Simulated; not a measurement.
# Ga started on a Ge site in diamond Ge, 128 atoms, charge −2

All numbers come from an electronic-structure code (PAW, plane waves, no spin–orbit coupling) at the single k point (¼, ¼, ¼) without its symmetry partners. The atoms were relaxed with PBEsol in a fixed cell; other functionals are single points on those atoms unless said otherwise. The valence top and gap of the host come from its small cell on a dense mesh, with the band extrema sought between the mesh points, lined up by the mean potential, PBEsol gap 0.00 eV, r²SCAN gap 0.35 eV. The charge correction uses an assumed dielectric constant of 16.0.

Cell: a = 16.053 Å, b = 16.053 Å, c = 16.053 Å, α = 60.00°, β = 60.00°, γ = 60.00°.

Nearest atoms after relaxation, from the placed atom (for vacancies from the middle of the vacant sites): Ge at 2.42 Å, Ge at 2.42 Å, Ge at 2.42 Å, Ge at 2.44 Å.

Chemical potentials μ are those of reference phases of the elements at zero temperature by the same functional (the usual solids, diamond for C, grey Sn, and the molecules H2, N2, O2, F2, Cl2, Br2 and S8).

```
functional  E(defect) − E(host) − Σ nμ + q·E_VBM (eV)  monopole (eV)  alignment (eV)  formation energy at E_F = VBM (eV)  moment (μB)             wall time, shared host
    PBEsol                                       0.05           0.36           -0.03                                0.38          0.0  14 s on NVIDIA GB200 (relaxation)
```

**Question.** Estimate the formation energy and moment that r²SCAN gives on these atoms.

**Answer.** 0.76 eV at E_F = VBM (0.42 eV before the monopole term 0.36 eV and the alignment -0.02 eV), moment 0.8 μB.

r²SCAN one-electron levels near the gap (the ten most localised at most), from the host's valence top, not corrected for the charge's images:

```tsv
level (eV)	spin	filling	atoms sharing it	element of the atom with most weight
-0.11	up	1.00	119.1	spread
-0.11	down	1.00	119.1	spread
-0.11	up	1.00	119.2	spread
-0.10	down	1.00	119.0	spread
0.41	up	0.90	123.9	spread
0.45	down	0.10	125.3	spread
```

The charge may sit partly in a band of the host, at the cell's one k point and not at the band edge; then the formation energy is too high and the charge correction doesn't apply as it stands.

One k point and a cell of this size can leave errors of several tenths of an eV in such numbers.
